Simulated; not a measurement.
# CaSi (CrB type): a single-point run

Aim: a sound single-point run of CaSi (CrB type). The structure is shown as the input types it.

Program: an electronic-structure code. Level of theory: DFT PBEsol, scalar-relativistic, plane waves, PAW. These are calculated values, not measurements.

### Step 1. The starting structure

The structure is orthorhombic, space group Cmcm (No. 63). Conventional cell: a = 8.452 Å, b = 20.132 Å, c = 7.303 Å, α = 90.00°, β = 90.00°, γ = 90.00°.

Structure file:

```cif
data_structure
_symmetry_space_group_name_H-M 'P 1'
_symmetry_Int_Tables_number 1
_cell_length_a 10.9170
_cell_length_b 10.9170
_cell_length_c 7.3031
_cell_angle_alpha 90.000
_cell_angle_beta 90.000
_cell_angle_gamma 134.451
_cell_volume 621.32
loop_
_atom_site_label
_atom_site_type_symbol
_atom_site_fract_x
_atom_site_fract_y
_atom_site_fract_z
_atom_site_occupancy
Ca1 Ca 0.86059 0.13941 0.25000 1
Ca2 Ca 0.13941 0.86059 0.75000 1
Si1 Si 0.56920 0.43080 0.25000 1
Si2 Si 0.43080 0.56920 0.75000 1
```

### Step 2. Running it

Input file input.yaml:

```yaml
crystal:
  lattice:
    - [4.22600005, -10.06587149, 0.0]
    - [4.22600005, 10.06587149, 0.0]
    - [0.0, 0.0, 7.30307517]
  atoms:
    - { symbol: Ca, position: [0.8605880372, 0.1394119628, 0.25] }
    - { symbol: Ca, position: [0.1394119628, 0.8605880372, 0.75] }
    - { symbol: Si, position: [0.5691998685, 0.4308001315, 0.25] }
    - { symbol: Si, position: [0.4308001315, 0.5691998685, 0.75] }
basis:
  ecutwfc: 420
  ecutrho_ratio: 4
kpoints:
  mp_grid: { grid: [8, 8, 8] }
hamiltonian:
  xc: pbesol
scf:
  occupations: { method: gaussian, width: 0.05 }
  max_iter: 75
output:
  forces: true
  stress: true
```

Run with:

```
dft run input.yaml --threads 4 --pin off --max-ram 4096MiB --backend cpu --events-out ev --progress --plain --runs-dir out
```

Q: Will this input give a usable result? If not, why, and what should change?

The program finished normally. Convergence says nothing about whether the input makes sense.

Lengths in bohr were typed where ångström are read, so every distance is 1.89 times too long and the bonds are broken. The shortest distance in the input is 4.59 Å, between atoms 3 (Si) and 4 (Si).

The cure: divide the lengths by 1.8897.

Cost: of two timed runs behind this (inputs of 4 atoms), the shorter needed 24 s of wall time and the longer 55 s, on 4 threads (processor not recorded). For example: PBEsol single point, 24 s. The program was a development build.
